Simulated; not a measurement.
## Zr4AgSe3: start and end of a relaxation

The guess for Zr4AgSe3 was made by a generator: random cell by space group and Wyckoff sites (P4mm, No. 99). Its size is a rough estimate.

start:

Space group P4mm (No. 99). a = 5.729 Å, b = 5.729 Å, c = 5.088 Å, α = 90.00°, β = 90.00°, γ = 90.00°
```csv
atom,site,symmetry,x,y,z
Zr,4d,..m,0.7330,0.7330,0.7228
Ag,1a,4mm,0.0000,0.0000,0.6405
Se,1b,4mm,0.5000,0.5000,0.9528
Se,2c,2mm.,0.5000,0.0000,0.9475
```

Method: DFT PBE, scalar-relativistic, plane waves, PAW. Cutoff 420 eV, Gaussian smearing, Γ-centred meshes. Cell and atoms relax first on a coarse mesh, the cell is then made exact in the group found at 0.06 to 0.08 Å, and last on a converged mesh; the steps can't lower the symmetry of their start. No spin polarisation.

end:

Space group P4/mmm (No. 123). a = 6.763 Å, b = 6.763 Å, c = 3.381 Å, α = 90.00°, β = 90.00°, γ = 90.00°
```tsv
atom	site	symmetry	x	y	z
Zr	4k	m.2m	0.7419	0.7419	0.5000
Ag	1a	4/mmm	0.0000	0.0000	0.0000
Se	1c	4/mmm	0.5000	0.5000	0.0000
Se	2f	mmm.	0.5000	0.0000	0.0000
```

The symmetry goes from P4mm (No. 99) to P4/mmm (No. 123). The volume per atom shrinks by 7.4 %, from 20.9 to 19.3 Å³. The shortest distance goes from 2.20 Å (Zr–Ag) to 2.87 Å (Zr–Se). The end is written in a standard setting, so origin, axes and order of atoms can differ from the start's.

```
Volume per atom                           : 19.33 Å³
Density                                   : 7.62 g/cm³
Formation energy                          : −0.79 eV/atom
Gap on the 6×6×10 mesh of the 8-atom cell : 0 eV (a metal)
```

Energies over the elements count from the elements' standard structures at the same level, with no fitted energy shifts.

The last run used Gaussian smearing of 0.10 eV. An odd number of electrons in the primitive cell allows no gap without spin; a larger cell or a magnetic state could open one. The reference form of Se is held partly by dispersion forces, which this level lacks. Symmetry constrained the relaxation, so the result can be a saddle point. Another cell of the same search, in P-6m2, lies 113 meV/atom lower, so this cell isn't the stable form at this level.

Wall times with 8 atoms in the input, where recorded: PBE single point (2 runs), 62 to 67 s each; PBE cell relaxation (3 runs), 3.6 to 5.6 min each. They ran on one thread of Intel Xeon at 2.7 GHz. Launch command: `dft run input.yaml --threads 1 --pin off --max-ram 2560MiB --backend cpu --events-out ev --progress --plain --runs-dir out`. Each time covers all that its run computed. The hosts were shared, and the program was a development build.
